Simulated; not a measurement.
# La₃In: pressure and energy above given cell against volume ratio

Results calculated with an electronic-structure code, not measured. Plane-wave density functional theory, PAW datasets, Gaussian smearing 0.05 eV: equation of state, the given zero-pressure cell scaled in volume with shape and atoms relaxed.

The cell before it is scaled or strained (space group Pm-3m, No. 221):
```
cell vectors (Å)
   5.1414     0.0000     0.0000
   0.0000     5.1414     0.0000
   0.0000     0.0000     5.1414
atoms (fractions of the cell vectors)
La  0.00000  0.50000  0.50000
La  0.50000  0.50000  0.00000
La  0.50000  0.00000  0.50000
In  0.00000  0.00000  0.00000
```

Settings of every row: functional RPBE; exact exchange fraction 0; fraction rule fixed; exchange screening 0 Å⁻¹; dispersion none; spin treatment none; moment partition spheres; spin axis none; wave cutoff 420 eV; k mesh 6x6x6.

Atom hubbard u: 0 on all atoms.

Limits: no spin-orbit coupling, which matters for these elements.

```csv
row,volume ratio,V (Å³/atom),pressure (GPa),energy above given cell (meV per atom)
1,0.96,32.618,1.5,5.92
2,0.98,33.298,0.71,1.39
3,1,33.977,-0.01,0
4,1.02,34.657,?,?
5,1.04,35.337,-1.25,5.53
```

Question: what pressure and energy above given cell should row 4 give?

Worked fit of pressure. Take u = (V_r/V)^(2/3) − 1 with V_r = 33.638 Å³ an atom, which is twice the finite (Eulerian) strain; such expansions in the strain, on which the Birch-Murnaghan equation of state is built, carry the rest volume and the bulk modulus. The shown rows have u = 0.02074, 0.0068, -0.00666, -0.03232. Least squares give pressure = 0.34 + 53.31 × u + 126.7 × u² GPa; a straight line predicts inner rows, each left out in turn, worse (root mean square 0.056 against 0.0026 GPa). All shown rows lie on it to the printed digit. The pressure vanishes at u = -0.0065, or V = 33.97 Å³ an atom, and there the bulk modulus with shape and atoms relaxed is B = −V dP/dV = (2/3)(1 + u) dP/du = 34.2 GPa. The withheld row has u = -0.0197, so the fit gives 0.34 + 53.31 × (-0.0197) + 126.7 × (-0.0197)² = -0.66 GPa.

The calculation gave -0.66 GPa. The fit meets it to the printed digit.

Worked fit of energy above given cell. Take u = (V_r/V)^(2/3) − 1 with V_r = 33.638 Å³ an atom, which is twice the finite (Eulerian) strain; such expansions in the strain, on which the Birch-Murnaghan equation of state is built, carry the rest volume and the bulk modulus. The shown rows have u = 0.02074, 0.0068, -0.00666, -0.03232. Least squares give energy above given cell = 0.319 + 101.53 × u + 8129.2 × u² meV per atom; a straight line predicts inner rows, each left out in turn, worse (root mean square 3.6 against 0.0092 meV per atom). All shown rows lie on it to the printed digit. Its lowest point lies at u = -0.0062, or V = 33.96 Å³ an atom, and the curvature there gives the bulk modulus with shape and atoms relaxed, B = (4/9)(1 + u)² E″(u)/V = 33.7 GPa. The withheld row has u = -0.0197, so the fit gives 0.319 + 101.53 × (-0.0197) + 8129.2 × (-0.0197)² = 1.47 meV per atom.

The calculation gave 1.46 meV per atom. The fit lies 0.01 meV per atom (0.17 % of the column's range) above it, one unit of the last digit.

Time and hardware: 5 of the runs behind this (RPBE single point; inputs of 4 atoms) took 1.4 to 1.7 s of wall time each (median 1.4 s), on 4 threads of Arm Neoverse V2. Launch command: `dft run input.yaml --threads 4 --pin off --max-ram 6144MiB --backend cpu --events-out ev --progress --plain --runs-dir out`. The hosts were shared, and the program was a development build.
